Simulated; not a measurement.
Theory: DFT PBE, scalar-relativistic, plane waves, PAW. Settings: cutoff 420 eV, Γ-centred meshes spaced at most about 0.3 Å⁻¹ (2π included), Gaussian smearing. No spin polarisation.

Temperature and zero-point effects are left out.

Two forms of Al2GaP3 were relaxed alike.

A. Space group P31m (No. 157), trigonal, a = 6.731 Å, c = 6.389 Å. Around Al on a site of symmetry 3m lie 4 P at 2.38–2.39 Å; around Al on a site of symmetry m lie 4 P at 2.38–2.39 Å; Ga is surrounded by 4 P at 2.39–2.40 Å; around P on a site of symmetry 3 lie 3 Al at 2.38 Å and 1 Ga at 2.40 Å; P on a site of symmetry 3m has 4 Al at 2.38–2.39 Å; 1 more site not described.

B. Space group P6_3mc (No. 186), hexagonal, a = 3.886 Å, c = 19.165 Å. Al on its first site is surrounded by 4 P at 2.38–2.39 Å; around Al on its second site lie 4 P at 2.38–2.39 Å; Ga has 4 P at 2.39 Å; P on its first site has 4 Al at 2.38–2.39 Å; P on its second site has 3 Al at 2.38 Å and 1 Ga at 2.39 Å; 1 more site not described.

Question: Which placement of the atoms is lower in energy, and by how much?

Answer: They are level within the accuracy (under 1 meV/atom apart). The two share one framework of sites and differ in which element sits where. A has Al and Ga ordered on wurtzite sites, space group P31m (No. 157), 20.9 Å³/atom and a gap of 1.71 eV on its mesh; B has Al and Ga ordered on wurtzite sites, space group P6_3mc (No. 186), 20.9 Å³/atom and a gap of 1.52 eV. Counting P atoms around Al and Ga (those within 1.25 times the shortest such distance or 1.15 times the sum of covalent radii, 1.27 where that leaves under three), A and B both have Al 4, Ga 4. Both come from invented guesses. Shaken at random and relaxed again, A came back. The lowest form computed isn't among them: it has Al and Ga ordered on zinc blende sites, space group P3m1 (No. 156), 20.9 Å³/atom and lies 6 meV/atom below the best shown. Checks on A: no imaginary mode at Γ (other wave vectors untested). Checks on B: no imaginary mode on a 2×2×1 q mesh.

Kohn–Sham gaps at this level usually fall short of measured ones.
